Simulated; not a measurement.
input.yaml

```yaml
crystal:
  lattice:
    - [4.2920416892, 0.0, 0.0]
    - [-2.1460208446, 3.717017137, 0.0]
    - [0.0, 0.0, 2.6310215555]
  atoms:
    - { symbol: Os, position: [0.0, 0.0, 0.0] }
    - { symbol: Os, position: [0.3333333333, 0.6666666667, 0.5] }
    - { symbol: Os, position: [0.6666666667, 0.3333333333, 0.5] }
hamiltonian:
  xc: pbesol
  pseudopotentials:
    kind: paw
    paw:
      Os: "pseudopotentials/Os.paw"
basis:
  ecutwfc: 420
  fft_grid_basis: typed
kpoints:
  mp_grid: { grid: [9, 9, 12], shift: [0, 0, 0] }
magnetization:
  spin_polarized: false
scf:
  occupations: { method: fermi_dirac, width: 0.1 }
relax:
  max_steps: 60
  f_tol: 0.01
  cell: {}
```

Terminal output

```
Warning: the record states the generating functional pbe (its physics header spells it `PBE`), which answers neither for hamiltonian.xc's functional nor for the pbesol family's — results may be inconsistent (PPs are generated against a specific XC)
Engine: dft, x86_64-unknown-linux-gnu
Pseudopotentials: kind: paw
Pseudopotential: Os, paw, valence charge 16, recommended cutoff 420 eV (normal) 
Functional definition: PBEsol
  exchange = pbesol_x
  correlation = pbesol_c
Crystal: 3 atoms, lattice volume = 41.974 Å³
Basis set: ecut = 420 eV, 795 PW (Γ), exchange–correlation on 60×60×36 points (8 copies of the dense FFT grid, shifted against one another)
Bands: 29, of which v1, the nominal top of the filled ones, is band 24 counted from 1 (23 counted from 0)
Symmetry: 24 space group operations
Space group: P6/mmm (ITA 191), of the structure as read, at distance tolerance 3.5e-5 Å
k-points: 84 of 972
Non-local potential: Os, projectors of the file, l = 0: 3, l = 1: 2, l = 2: 2, l = 3: 1
PAW form: soft (Blöchl's): semilocal exchange-correlation on the pseudo side does not see the compensation charge
PAW frozen core: Os, regenerated for the run's functional, and the local potential with it (the file was generated under x = pbe(κ = 0.804, μ = 0.2195149727645171), c = pbe(β = 0.06672455060314922))
PAW one-centre angular grid: Os, 590 points (default); XC on 64 Gauss nodes
Initial density: superposition of atomic densities (neutral atoms: chi_scale 0, normalization atom), corrected by the library's trained network
Initial wavefunctions: pseudopotential atomic-orbital guess
Functional: x = pbesol(κ = 0.804, μ = 0.12345679012345678), c = pbesol(β = 0.046)
SCF iter   1: F=—  HF=-33752.039838 eV  |F-HF|=—  |Δ(HF+E_count)|=         —  Δρ=1.22e-2  dr2=2.74e-2  ethr=1.77e-3  ⟨swp⟩=5.0  Hψ=8507  notcnv=0
SCF iter   2: F=—  HF=-33752.036308 eV  |F-HF|=—  |Δ(HF+E_count)|=   3.53e-3  Δρ=6.68e-3  dr2=8.50e-3  ethr=5.70e-5  ⟨swp⟩=1.1  Hψ=3161  notcnv=0
SCF iter   3: F=—  HF=-33752.034964 eV  |F-HF|=—  |Δ(HF+E_count)|=   1.34e-3  Δρ=3.55e-4  dr2=3.54e-5  ethr=1.77e-5  ⟨swp⟩=2.1  Hψ=3567  notcnv=0
SCF iter   4: F=—  HF=-33752.034940 eV  |F-HF|=—  |Δ(HF+E_count)|=   2.35e-5  Δρ=9.50e-5  dr2=3.95e-6  ethr=7.38e-8  ⟨swp⟩=2.2  Hψ=3856  notcnv=0
iter 5 did not close the SCF: its close was put off for the readings that it lacked (scf_convergence_deferred on its scf_iter line)
SCF iter   5: F=-33752.034939 eV  HF=-33752.034939 eV  |F-HF|=1.25e-8  |Δ(HF+E_count)|=   1.32e-6  Δρ=1.70e-5  dr2=3.66e-8  ethr=8.24e-9  ⟨swp⟩=2.1  Hψ=3769  notcnv=0
SCF iter   6: F=-33752.034939 eV  HF=-33752.034939 eV  |F-HF|=1.75e-9  |Δ(HF+E_count)|=   2.23e-8  Δρ=3.30e-6  dr2=2.89e-9  ethr=7.62e-11  ⟨swp⟩=1.6  Hψ=7467  notcnv=0
SCF 1 converged in 6 iterations: F = -33752.034939 eV  dr2 = 2.89e-9
relax step   1: F+E_penalty+E_count = -33752.03493881 eV  Δ(F+E_penalty+E_count) = +0.000e0 eV  max|allowed force component| = 7.710e-17 eV/Å  Δτ_max = 0.0000 Å  P = +7.869 GPa  Ω = 41.974 Å³  (6 SCF iters, dr2 threshold 1.00e-7 eV, accepted)
...
iter 4 did not close the SCF: its close was put off for the readings that it lacked (scf_convergence_deferred on its scf_iter line)
SCF iter   4: F=-33752.087530 eV  HF=-33752.087530 eV  |F-HF|=7.28e-12  |Δ(HF+E_count)|=  7.28e-12  Δρ=2.03e-8  dr2=5.39e-14  ethr=1.00e-12  ⟨swp⟩=1.0  Hψ=2436  notcnv=0
iter 5 did not close the SCF: its close was put off for the readings that it lacked (scf_convergence_deferred on its scf_iter line)
SCF iter   5: F=-33752.087530 eV  HF=-33752.087530 eV  |F-HF|=7.28e-12  |Δ(HF+E_count)|=    0.00e0  Δρ=5.68e-9  dr2=5.51e-15  ethr=1.00e-12  ⟨swp⟩=1.0  Hψ=2436  notcnv=0
iter 6 did not close the SCF: its close was put off for the readings that it lacked (scf_convergence_deferred on its scf_iter line)
SCF iter   6: F=-33752.087530 eV  HF=-33752.087530 eV  |F-HF|=0.00e0  |Δ(HF+E_count)|=  7.28e-12  Δρ=2.50e-9  dr2=1.46e-15  ethr=1.00e-12  ⟨swp⟩=1.0  Hψ=2436  notcnv=0
SCF iter   7: F=-33752.087530 eV  HF=-33752.087530 eV  |F-HF|=7.28e-12  |Δ(HF+E_count)|=    0.00e0  Δρ=8.97e-10  dr2=1.62e-16  ethr=1.00e-12  ⟨swp⟩=1.2  Hψ=5231  notcnv=0
SCF 7 converged in 7 iterations: F = -33752.087530 eV  dr2 = 1.62e-16
relax step   7: F+E_penalty+E_count = -33752.08752986 eV  Δ(F+E_penalty+E_count) = +3.037e-6 eV  max|allowed force component| = 4.626e-17 eV/Å  Δτ_max = 0.0000 Å  P = +0.000 GPa  Ω = 42.831 Å³  stress off target by 4.40e-4 GPa  SCF on the basis re-selected at this cell (its energy is not comparable with the rows above)  (7 SCF iters)
basis re-selected at this cell: Δ(F+E_penalty+E_count) = +3.037e-6 eV, ΔP = +0.000 GPa vs the last step (what re-selecting the basis moved, of the pressure what is left beyond the Pulay correction that the steps carried, after the strain that the cell walked since its last selection, with what the two solves' SCF thresholds leave and, on support functions, any second-order correction that the steps lacked; it is no measure of the basis error at this ecutwfc). This SCF's stress stands 4.40e-4 GPa from its target on what of the cell is left free (relax.cell.stress_tol is 5.00e-2 GPa) and its largest allowed force component is 4.63e-17 eV/Å (relax.f_tol is 1.00e-2 eV/Å): within both
SCF converged after 7 iterations
Free energy (F): -33752.087530 eV
Harris-Foulkes:  -33752.087530 eV  (|F-HF|=7.28e-12)
Internal energy: -33752.004480 eV  (E = F + TS)
E sigma→0 (E₀):  -33752.046005 eV
Entropy (-TS):   -0.083049 eV (-27.683 meV/atom)
Fermi energy:    25.439183 eV
--- Per-component energies (eV) ---
  E_band       = -228.012025
  E_kinetic    = 1687.281250
  E_local      = -2446.223316  (includes V_loc(G=0)·N_el)
  E_nonlocal   = 4.575555
  E_hartree    = 1006.976003
  E_xc         = -795.481647
  E_vxc        = -850.991497  (∫ρ·V_xc dr)
  E_paw        = -26640.118349  (= ΣΔE_a)
  E_vpaw       = -636.605783  (= ΣTr[D̂ρ^β])
  E_aug_tail   = -0.000239  (compensation charges beyond the density's cutoff)
  E_ewald      = -6569.757535
  E_core_change = 0.743799  (= ΣΔE_core)
  E_smearing   = -0.083049  (= −TS)
  E_closure    = 0.000000  (closes the sum)
  Σ components = -33752.087530   (vs F -33752.087530, Δ=0.00e0)
--- Forces (eV/Å), atoms counted from 1 ---
  atom   1  Os     0.00000000    -0.00000000     0.00000000
  atom   2  Os     0.00000000     0.00000000    -0.00000000
  atom   3  Os     0.00000000    -0.00000000     0.00000000
  max |Σ_I F_I| component: 4.63e-18 eV/Å
--- Stress (GPa, compression-positive) ---
        0.000065      -0.000000       0.000000
       -0.000000       0.000065       0.000000
        0.000000       0.000000       0.000440
  P = ⅓ Tr σ = 0.0002 GPa (0.002 kbar)
--- Relaxed structure (5 steps of the walk, 4 accepted, 2 SCFs on fresh bases) ---
  F+E_penalty+E_count = -33752.08752986 eV   max|allowed force component| = 4.626e-17 eV/Å   (the final SCF, on the basis selected at the relaxed cell)
  cell:  # Å, volume = 42.8312 Å³
    - [4.285360664863351, -1.902830499497082e-33, -1.585692082914235e-34]
    - [-2.1426803324316754, 3.7112312001502334, -1.0193150969611585e-33]
    - [-9.72029246827304e-35, -7.776233974618431e-34, 2.693112195432666]
  atoms:
    - { symbol: Os, position: [2.484851691563588e-35, 2.554711005351584e-35, -2.0590230357872116e-84] }
    - { symbol: Os, position: [0.33333333333333326, 0.6666666666666665, 0.49999999999999994] }
    - { symbol: Os, position: [0.6666666666666665, 0.33333333333333326, 0.49999999999999994] }
```

Run time: the PBEsol relaxation behind this (3 atoms in its input) took 9.3 s of wall time on 2 threads of Intel Xeon 6975P-C (Granite Rapids). The host was shared, and the program was a development build.
